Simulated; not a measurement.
## What DFT gives for TiCo

```
Co Ti
1.0
     2.94560    0.05844    0.00959
     0.05844    2.99750   -0.02074
     0.00959   -0.02074    2.79715
Co Ti
1 1
Direct
  0.06819 0.10085 0.01532
  0.49741 0.50182 0.52332
```

Method: LDA, collinear spin; PAW, plane waves to 420 eV, 6×6×6 (shifted by 0.5, 0, 0.5 steps) mesh, fermi-dirac occupations (width 0.1 eV), atoms fixed.

The state carries no moments; the state need not be the lowest.

(1) Describe some of the short contacts.

(2) Is it stable against the elements?

(3) Is the cell too large or too small?

(4) Which atom feels the largest force, and which way?

(5) How is the charge shared?

(6) Is there a gap?

Origin: a cell with some sites substituted, so it need not be a known compound. Caveats: the input typed no starting moments; the k mesh is coarse if the cell is a metal; atoms or cell far from equilibrium.

## Answers

(1) Co–Ti at 2.25 Å: least valence density 0.52 e/Å³ and ELF 0.23 there. Both are smooth PAW fields, read partly inside the augmentation spheres.

(2) -0.29 eV an atom against the elements' usual phases (free molecules for gases, crystals otherwise, with no correction for O₂ or N₂), so it is bound against them; other compounds may still compete. Relaxing would lower it.

(3) The pressure is 6.4 GPa (compression positive), so with the atoms held at these fractions the cell would first expand; the forces are large, so a full relaxation may end otherwise. The principal stresses 3.2, 7.5, 8.6 GPa differ, so its shape would change too.

(4) The largest is on Co1 (and as large on other atoms): 1.57 eV/Å, components (-0.87, -1.31, 0.08). It makes 143° with the line to a nearest neighbour, Ti2 at 2.25 Å, pointing away from it.

(5) Bader charges in e: Ti +1.07, Co -1.07. In the mean Ti gives up most and Co takes most.

(6) It is a metal, with about 2.9 states/eV a cell as the mean within 0.25 eV of the Fermi level, mostly Ti d (47 %) and Co d (42 %).

The run behind this (2 atoms in its input) needed 34 s on one thread of Intel Xeon Platinum 8488C (Sapphire Rapids), with a peak memory of 0.44 GiB. Launch command: `dft run input.yaml --threads 1 --pin off --max-ram 2560MiB --backend cpu --events-out ev --progress --plain --runs-dir out`. The host was shared, and the program was a development build.
